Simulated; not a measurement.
The calculation used DFT PBE, scalar-relativistic, plane waves, PAW. Settings: cutoff 420 eV, Γ-centred meshes spaced at most about 0.3 Å⁻¹, and about 0.25 Å⁻¹ or finer for metals (2π included), Gaussian smearing. No spin polarisation.

These are static total energies at zero pressure.

Two relaxed structures of Ba₂TeMo₂:

A. Space group P4/mbm (No. 127), tetragonal, a = 7.992 Å, c = 4.938 Å. Ba has 6 Mo at 3.45–3.47 Å, 4 Te at 3.81 Å, 4 Ba at 4.10 Å and 1 Ba at 4.36 Å; Te is surrounded by 4 Mo at 3.34 Å and 8 Ba at 3.81 Å; Mo is surrounded by 1 Mo at 2.07 Å, 2 Te at 3.34 Å and 6 Ba at 3.45–3.47 Å.

B. Space group P-3m1 (No. 164), trigonal, a = 4.227 Å, c = 10.807 Å. Ba is surrounded by 3 Te at 3.37 Å, 4 Mo at 3.48–3.62 Å and 6 Ba at 4.23 Å; Te is surrounded by 6 Ba at 3.37 Å and 6 Te at 4.23 Å; around Mo lie 3 Mo at 2.57 Å and 4 Ba at 3.48–3.62 Å.

Question: Which form is favoured at zero pressure, and by what margin per atom?

Answer: B is lower, by 95 meV/atom. A has space group P4/mbm (No. 127), 31.5 Å³/atom and no gap on its mesh; B has space group P-3m1 (No. 164), 33.4 Å³/atom and no gap. Counting Ba or Mo atoms around Te (for each partner element, those within 1.25 times its shortest distance or 1.15 times the sum of covalent radii, where it is the nearest in units of that sum or under 1.3), A has Te 12 and B has Te 6. The lower one is the more open, so pressure narrows the difference. Even the lower one lies +0.23 eV/atom against the reference forms of the elements (uncorrected), so neither is stable at this level. Both come from invented guesses. The lowest form computed isn't among them: it has space group I4/mmm (No. 139), 28.8 Å³/atom and lies 162 meV/atom below the best shown.

These runs have no spin–orbit coupling, which can matter for Te. Cells relaxed within their symmetry can be saddle points. Some candidate types were left out of the draw beforehand, so a known form may be missing.
